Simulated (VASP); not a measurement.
# InP: convergence, deformation potentials

InP, F-43m (no. 216), 2 atoms in the cell. PBE, deformation potentials by finite strains; PAW potentials In_d, P (PBE set). VASP 6.6.1.

Wanted: gap deformation potential per relative change of volume within 0.05 eV; valence deformation potential b within 0.03 eV.

Strains: hydrostatic, tetragonal.

The series start from Step (strain, or relative change of volume): 0.01; Cutoff ENCUT (eV): 340; Mesh of the SCF: 7x7x7; SCF threshold EDIFF (eV): 1e-8; PREC: Accurate. Each series keeps the choices made before it, and each single choice may use up half of a tolerance. Times cover all steps of a run.

## Step (strain, or relative change of volume)

| Step (strain, or relative change of volume) | Gap deformation potential per relative change of volume (eV) | Valence deformation potential b (eV) | Time (s) |
|---|---|---|---|
| 0.04 | -5.466 | -1.519 | 115 |
| 0.02 | -5.470 | -1.518 | 118 |
| 0.01 | -5.475 | -1.518 | 117 |
| 0.005 (reference) | -5.470 | -1.517 | 117 |

Chosen: 0.04, the loosest value from which every tighter one stays within half of the tolerance.

## Cutoff ENCUT (eV)

| Cutoff ENCUT (eV) | Gap deformation potential per relative change of volume (eV) | Valence deformation potential b (eV) | Time (s) |
|---|---|---|---|
| 180 | -5.556 | -1.484 | 104 |
| 220 | -5.409 | -1.540 | 106 |
| 260 | -5.473 | -1.521 | 106 |
| 340 | -5.466 | -1.519 | 115 |
| 410 (reference) | -5.465 | -1.519 | 119 |

Chosen: 260.

## Mesh of the SCF

| Mesh of the SCF | Gap deformation potential per relative change of volume (eV) | Valence deformation potential b (eV) | Time (s) |
|---|---|---|---|
| 3x3x3 | -5.558 | -1.550 | 99 |
| 4x4x4 | -5.505 | -1.535 | 100 |
| 5x5x5 | -5.486 | -1.527 | 102 |
| 7x7x7 | -5.473 | -1.521 | 106 |
| 9x9x9 (reference) | -5.470 | -1.519 | 113 |

Chosen: 5x5x5.

## SCF threshold EDIFF (eV)

| SCF threshold EDIFF (eV) | Gap deformation potential per relative change of volume (eV) | Valence deformation potential b (eV) | Time (s) |
|---|---|---|---|
| 0.0001 | -5.485 | -1.527 | 99 |
| 1e-5 | -5.486 | -1.527 | 99 |
| 1e-6 | -5.486 | -1.527 | 100 |
| 1e-8 (reference) | -5.486 | -1.527 | 102 |

Chosen: 0.0001.

## PREC

| PREC | Gap deformation potential per relative change of volume (eV) | Valence deformation potential b (eV) | Time (s) |
|---|---|---|---|
| Accurate | -5.485 | -1.527 | 99 |
| Normal | -5.489 | -1.526 | 97 |

Chosen: Accurate; no other choice that stays within half of the tolerance saves 30 % of the time.

## All choices together

| Input | Gap deformation potential per relative change of volume (eV) | Valence deformation potential b (eV) | Time (s) |
|---|---|---|---|
| default ENCUT, PREC, EDIFF and LASPH (naive) | -5.475 | -1.517 | 96 |
| chosen settings | -5.485 | -1.527 | 99 |
| reference settings throughout | -5.460 | -1.517 | 136 |

The tolerance is met.

## The input

INCAR.step1:
```
PREC = Accurate
ENCUT = 340
EDIFF = 1E-8
LREAL = False
LASPH = True
LWAVE = False
LCHARG = False
ALGO = Normal
NELM = 100
ISMEAR = 0
SIGMA = 0.01
EFERMI = MIDGAP
GGA = PE
IBRION = 2
ISIF = 3
NSW = 60
EDIFFG = -0.001
```

INCAR.step2, as INCAR.step1 but for:
```
- IBRION = 2
- ISIF = 3
- NSW = 60
- EDIFFG = -0.001
+ ISYM = 0
+ NBANDS = 17
```

INCAR.step3, as INCAR.step2 but for:
```
- ENCUT = 340
- EDIFF = 1E-8
- ISYM = 0
+ ENCUT = 260
+ EDIFF = 1E-4
+ ICORELEVEL = 1
```

KPOINTS.step1:
```
k-points
0
Gamma
  9 9 9
```

KPOINTS.step2:
```
k-points
0
Gamma
  10 10 10
```

KPOINTS.step3:
```
Automatic mesh
0
Gamma
  5 5 5
  0 0 0
```

KPOINTS_OPT:
```
Gamma, valence top, conduction bottom
3
Reciprocal
 0.0000000000  0.0000000000  0.0000000000 1
 0.0000000000  0.0000000000  0.0000000000 1
 0.0000000000  0.0000000000  0.0000000000 1
```

POSCAR.step1:
```
InP
1.0
    0.0000000000      2.9305000000      2.9305000000
    2.9305000000      0.0000000000      2.9305000000
    2.9305000000      2.9305000000      0.0000000000
In P
1 1
Direct
    0.0000000000      0.0000000000      0.0000000000
    0.7500000000      0.7500000000      0.7500000000
```

POSCAR.step2:
```
In P
 1.0000000000000000
     0.0000000000000000    2.9737640990441516    2.9737640990441516
     2.9737640990441516    0.0000000000000000    2.9737640990441516
     2.9737640990441516    2.9737640990441516    0.0000000000000000
 In  P
   1   1
Direct
  0.0000000000000000  0.0000000000000000 -0.0000000000000000
  0.7500000000000000  0.7500000000000000  0.7500000000000000
```

POSCAR.step3:
```
In P
 1.0000000000000000
     0.0000000000000000    2.9343770747287414    2.9343770747287414
     2.9343770747287414    0.0000000000000000    2.9343770747287414
     2.9343770747287414    2.9343770747287414    0.0000000000000000
 In  P
   1   1
Direct
  0.0000000000000000  0.0000000000000000 -0.0000000000000000
  0.7500000000000001  0.7500000000000001  0.7499999999999998
```

POSCAR.step4:
```
In P
 1.0000000000000000
     0.0000000000000000    3.0136798003649075    3.0136798003649075
     3.0136798003649075    0.0000000000000000    3.0136798003649075
     3.0136798003649075    3.0136798003649075    0.0000000000000000
 In  P
   1   1
Direct
  0.0000000000000000  0.0000000000000000 -0.0000000000000000
  0.7500000000000000  0.7500000000000000  0.7500000000000000
```

POSCAR.step5:
```
In P
 1.0000000000000000
     0.0000000000000000    3.0134142870314071    2.8944637230696411
     3.0134142870314071    0.0000000000000000    2.8944637230696411
     3.0134142870314071    3.0134142870314071    0.0000000000000000
 In  P
   1   1
Direct
  0.0000000000000000  0.0000000000000000 -0.0000000000000000
  0.7499999999999997  0.7499999999999997  0.7500000000000002
```

POSCAR.step6:
```
In P
 1.0000000000000000
     0.0000000000000000    2.9341139110568966    3.0530644750186622
     2.9341139110568966    0.0000000000000000    3.0530644750186622
     2.9341139110568966    2.9341139110568966    0.0000000000000000
 In  P
   1   1
Direct
  0.0000000000000000 -0.0000000000000000  0.0000000000000000
  0.7500000000000001  0.7499999999999999  0.7500000000000001
```

Commands (each step's output is kept before the next begins):
```
cat potpaw_PBE.64/In_d/POTCAR potpaw_PBE.64/P/POTCAR > POTCAR
cp INCAR.step1 INCAR
cp KPOINTS.step1 KPOINTS
cp POSCAR.step1 POSCAR
mpirun -np 2 vasp_std > vasp.out
cp CONTCAR POSCAR
cp INCAR.step2 INCAR
cp KPOINTS.step2 KPOINTS
cp POSCAR.step2 POSCAR
mpirun -np 2 vasp_std > vasp.out
cp INCAR.step3 INCAR
cp KPOINTS.step3 KPOINTS
cp POSCAR.step3 POSCAR
mpirun -np 2 vasp_std > vasp.out
cp POSCAR.step4 POSCAR
mpirun -np 2 vasp_std > vasp.out
cp POSCAR.step5 POSCAR
mpirun -np 2 vasp_std > vasp.out
cp POSCAR.step6 POSCAR
mpirun -np 2 vasp_std > vasp.out
```

The naive input happens to agree within the tolerance here, in 96 s.

Limits: Runs without spin-orbit coupling miss its shifts and splittings of the bands, which are large with heavy elements; shifts of single edges take the deepest core levels as the reference, which a strain moves a little too.

The chosen input took VASP 6.6.1 99 s on 2 cores (Intel Xeon 6975P-C (Granite Rapids)), a shared host.

## An input that fails: strain step below the numerical noise

It runs to its end, but against the unchanged starting input it is off by 0.475 eV in the gap deformation potential per relative change of volume, 0.149 eV in the valence deformation potential b.

Step (strain; for the hydrostatic kind the relative change of volume): 0.01 becomes 2e-5.

Changes against the starting input:
```
(POSCAR.step3)
-     0.0000000000000000    2.9638680546177176    2.9638680546177176
-     2.9638680546177176    0.0000000000000000    2.9638680546177176
-     2.9638680546177176    2.9638680546177176    0.0000000000000000
+     0.0000000000000000    2.9737442740162416    2.9737442740162416
+     2.9737442740162416    0.0000000000000000    2.9737442740162416
+     2.9737442740162416    2.9737442740162416    0.0000000000000000
-  0.7500000000000000  0.7500000000000000  0.7500000000000000
+  0.7499999999999999  0.7499999999999999  0.7499999999999999
(POSCAR.step4)
-     0.0000000000000000    2.9836931853245026    2.9836931853245026
-     2.9836931853245026    0.0000000000000000    2.9836931853245026
-     2.9836931853245026    2.9836931853245026    0.0000000000000000
+     0.0000000000000000    2.9737839242042292    2.9737839242042292
+     2.9737839242042292    0.0000000000000000    2.9737839242042292
+     2.9737839242042292    2.9737839242042292    0.0000000000000000
-  0.7500000000000001  0.7500000000000001  0.7499999999999998
+  0.7499999999999999  0.7499999999999999  0.7499999999999999
(POSCAR.step5)
-     0.0000000000000000    2.9836766460409656    2.9539390050505236
-     2.9836766460409656    0.0000000000000000    2.9539390050505236
-     2.9836766460409656    2.9836766460409656    0.0000000000000000
+     0.0000000000000000    2.9737839241381452    2.9737244488561645
+     2.9737839241381452    0.0000000000000000    2.9737244488561645
+     2.9737839241381452    2.9737839241381452    0.0000000000000000
-  0.7500000000000000  0.7500000000000000  0.7500000000000000
+  0.7500000000000002  0.7500000000000002  0.7499999999999999
(POSCAR.step6)
-     0.0000000000000000    2.9638515520473381    2.9935891930377792
-     2.9638515520473381    0.0000000000000000    2.9935891930377792
-     2.9638515520473381    2.9638515520473381    0.0000000000000000
+     0.0000000000000000    2.9737442739501581    2.9738037492321392
+     2.9737442739501581    0.0000000000000000    2.9738037492321392
+     2.9737442739501581    2.9737442739501581    0.0000000000000000
-  0.7500000000000000  0.7499999999999999  0.7500000000000001
+  0.7499999999999999  0.7500000000000001  0.7500000000000001
```
